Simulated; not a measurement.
All numbers below come from an electronic-structure code, DFT PBE, scalar-relativistic, plane waves, PAW. Settings: cutoff 420 eV, Γ-centred meshes spaced at most about 0.3 Å⁻¹, and about 0.25 Å⁻¹ or finer for metals (2π included), Gaussian smearing. No spin polarisation.

Each guess is relaxed in cell and atoms at zero pressure, on a coarse mesh first where it starts far from rest and then on a converged one. The steps can't lower the symmetry of the start, but it can rise. Energies are static (0 K, no zero-point motion).

Two unrelaxed guesses for CaCu4Bi:

A.

```cif
data_structure
_symmetry_space_group_name_H-M 'F-43m'
_symmetry_Int_Tables_number 216
_cell_length_a 7.4779
_cell_length_b 7.4779
_cell_length_c 7.4779
_cell_angle_alpha 90.000
_cell_angle_beta 90.000
_cell_angle_gamma 90.000
_cell_volume 418.15
loop_
_atom_site_label
_atom_site_type_symbol
_atom_site_symmetry_multiplicity
_atom_site_Wyckoff_symbol
_atom_site_fract_x
_atom_site_fract_y
_atom_site_fract_z
_atom_site_occupancy
Ca1 Ca 4 c 0.25000 0.25000 0.25000 1
Cu1 Cu 16 e 0.12540 0.12540 0.87460 1
Bi1 Bi 4 b 0.50000 0.00000 0.00000 1
```

B.

```cif
data_structure
_symmetry_space_group_name_H-M 'I4/mmm'
_symmetry_Int_Tables_number 139
_cell_length_a 6.8254
_cell_length_b 6.8254
_cell_length_c 5.4307
_cell_angle_alpha 90.000
_cell_angle_beta 90.000
_cell_angle_gamma 90.000
_cell_volume 253.00
loop_
_atom_site_label
_atom_site_type_symbol
_atom_site_symmetry_multiplicity
_atom_site_Wyckoff_symbol
_atom_site_fract_x
_atom_site_fract_y
_atom_site_fract_z
_atom_site_occupancy
Ca1 Ca 2 b 0.00000 0.00000 0.50000 1
Cu1 Cu 8 j 0.85561 0.50000 0.00000 1
Bi1 Bi 2 a 0.00000 0.00000 0.00000 1
```

Question: Which guess leads to the lower structure, and by how much?

Answer: A ends lower, by 1.26 eV/atom. A: F-43m at 17.4 Å³/atom → F-43m at 17.2 Å³/atom; B: I4/mmm at 21.1 Å³/atom → I4/mmm at 26.3 Å³/atom. Counting all near atoms (those within 1.25 times the shortest distance at each site; a plus sign parts nearer from farther groups), the end of A has Ca 16, Cu 6+6, Bi 16 and the end of B has Ca 6, Cu 1+1, Bi 2. End of A. Conventional cell: a = 7.448 Å. Around Ca lie 12 Cu at 3.09 Å and 4 Bi at 3.22 Å; Cu has 6 Cu at 2.61–2.65 Å, 3 Ca at 3.09 Å and 3 Bi at 3.09 Å; Bi has 12 Cu at 3.09 Å and 4 Ca at 3.22 Å. End of B. Conventional cell: a = 7.477 Å, c = 5.652 Å. Ca is surrounded by 4 Cu at 2.63 Å and 2 Bi at 2.83 Å; Cu has 1 Cu at 2.23 Å and 1 Ca at 2.63 Å; around Bi lie 2 Ca at 2.83 Å.

Ends held by symmetry can be saddle points. Spin–orbit coupling, which can matter for Bi, is left out.
